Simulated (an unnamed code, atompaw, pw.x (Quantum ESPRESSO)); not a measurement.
**From atom to crystal: PAW (atompaw) potential for Mo (Z = 42)**

* Element: Mo (Z = 42)
* Generator: atompaw 4.2.0.5
* Type: PAW
* Functional: LDA (PW92)
* Relativity: scalar-relativistic
* Frozen core: [Kr]
* Valence charge: 6
* Reference configuration: 4d5 5s1 5p0
* Partial waves: 5s (bound): rc 3.00 bohr; 5s channel at 0.2 Ry: rc 3.00 bohr; 5p (bound, empty): rc 3.00 bohr; 5p channel at 0.5 Ry: rc 3.00 bohr; 4d (bound): rc 1.85 bohr; 4d channel at 1.8 Ry: rc 3.00 bohr
* Local potential: bessel scheme, radius 2.95 bohr
* Core correction: smooth core density matched at 1.65 bohr
* Augmentation charge: sinc compensation charge, radius 2.75 bohr; PAW radius 3.00 bohr; waves and projectors: custom polynom2 7 10 vanderbiltortho

Crystal test: fcc Mo in pw.x 7.5, no spin, 14³ k-points, Fermi–Dirac smearing 0.01 Ry, cutoffs 40/400 Ry. The reference is all-electron LAPW (unnamed code) with the same functional, mesh and smearing; V0 and B0 come from Birch–Murnaghan fits to the pressures at five volumes. Errors are pseudo minus all-electron; Δ is the rms difference of the E(V) curves that follow from these fits, minima aligned, over ±6 % about the mean V0. Mesh and smearing are coarse, so the numbers serve the comparison and aren't converged zero-temperature values; the lattice is a test structure that the element need not adopt.

All-electron: a0 = 3.938 Å (V0 = 15.27 Å³/atom), B0 = 265.2 GPa.

Task: How far does the potential miss the all-electron equation of state?

Result: mean pressure error (GPa): +12.29; a0 (Å): 3.990; a0 error (%): +1.31; B0 error (%): +5.6; Δ (meV/atom): 37.1. The largest radius (3.00 bohr) exceeds half the bond length (2.63 bohr), so the spheres overlap, which is one possible source of error among others. This is a poor potential for the solid.

| V (Å³/atom) | P all-electron (GPa) | P pseudo (GPa) |
| --- | --- | --- |
| 14.493 | 15.36 | 31.35 |
| 14.875 | 7.32 | 21.16 |
| 15.256 | 0.23 | 12.26 |
| 15.637 | -6.02 | 4.44 |
| 16.019 | -11.54 | -2.41 |

Task: At the middle volume, how do free energy and pressure move when the wave cutoff is lowered (ecutrho held at 400 Ry)?

Result:

| cutoff (Ry) | shift of F (meV/atom) | shift of P (GPa) |
| --- | --- | --- |
| 18 | +613.9 | -36.45 |
| 24 | +19.0 | -2.33 |
| 32 | +2.2 | -0.12 |

The run at the middle volume (104 k-points, 8 iterations) took about 6 s on one core of a shared host (AMD EPYC 9R45 96-Core Processor, 96 threads, 376 GiB, load 56).
